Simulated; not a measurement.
All numbers below come from an electronic-structure code, DFT PBE, scalar-relativistic, plane waves, PAW. All cells share a 420 eV cutoff and Γ-centred k meshes spaced at most about 0.3 Å⁻¹ (about 0.25 or finer for metals, 2π included). Spin is collinear.

Each guess is relaxed in cell and atoms at zero pressure, on a coarse mesh first where it starts far from rest and then on a converged one. The steps can't lower the symmetry of the start, but it can rise. Energies are static (0 K, no zero-point motion).

Two unrelaxed guesses for SrCl3O:

A.

```xyz
5
Lattice="4.6677 0.0000 0.0000 0.0000 4.6677 0.0000 0.0000 0.0000 4.6677" Properties=species:S:1:pos:R:3 pbc="T T T"
Sr    0.0000    0.0000    0.0000
Cl    2.3338    0.0000    0.0000
Cl    0.0000    2.3338    0.0000
Cl    0.0000    0.0000    2.3338
O     2.3338    2.3338    2.3338
```

B.

```xyz
5
Lattice="4.8946 0.0000 0.0000 0.0000 4.8946 0.0000 0.0000 0.0000 4.8946" Properties=species:S:1:pos:R:3 pbc="T T T"
Sr    0.0000    0.0000    0.0000
Cl    2.4473    2.4473    0.0000
Cl    0.0000    2.4473    2.4473
Cl    2.4473    0.0000    2.4473
O     2.4473    2.4473    2.4473
```

Problem. Where do they end, and which end is lower?

Solution. B ends lower, by 257 meV/atom. A: Pm-3m at 20.3 Å³/atom → Pm-3m (antiperovskite type) at 37.7 Å³/atom; B: Pm-3m at 23.5 Å³/atom → Pm-3m (antiperovskite type) at 20.8 Å³/atom. Counting Cl or O atoms around Sr (for each partner element, those within 1.25 times its shortest distance or 1.15 times the sum of covalent radii, where it is the nearest in units of that sum or under 1.3), the end of A has Sr 6 and the end of B has Sr 12. End of A. Conventional cell: a = 5.733 Å. Around Sr lie 6 Cl at 2.87 Å; Cl is surrounded by 2 Sr at 2.87 Å, 4 O at 4.05 Å and 8 Cl at 4.05 Å; O is surrounded by 12 Cl at 4.05 Å (long contacts). End of B. Conventional cell: a = 4.700 Å. Sr is surrounded by 12 Cl at 3.32 Å; Cl is surrounded by 2 O at 2.35 Å, 4 Sr at 3.32 Å and 8 Cl at 3.32 Å; around O lie 6 Cl at 2.35 Å.

Ends held by symmetry can be saddle points. Another magnetic order may lie lower.
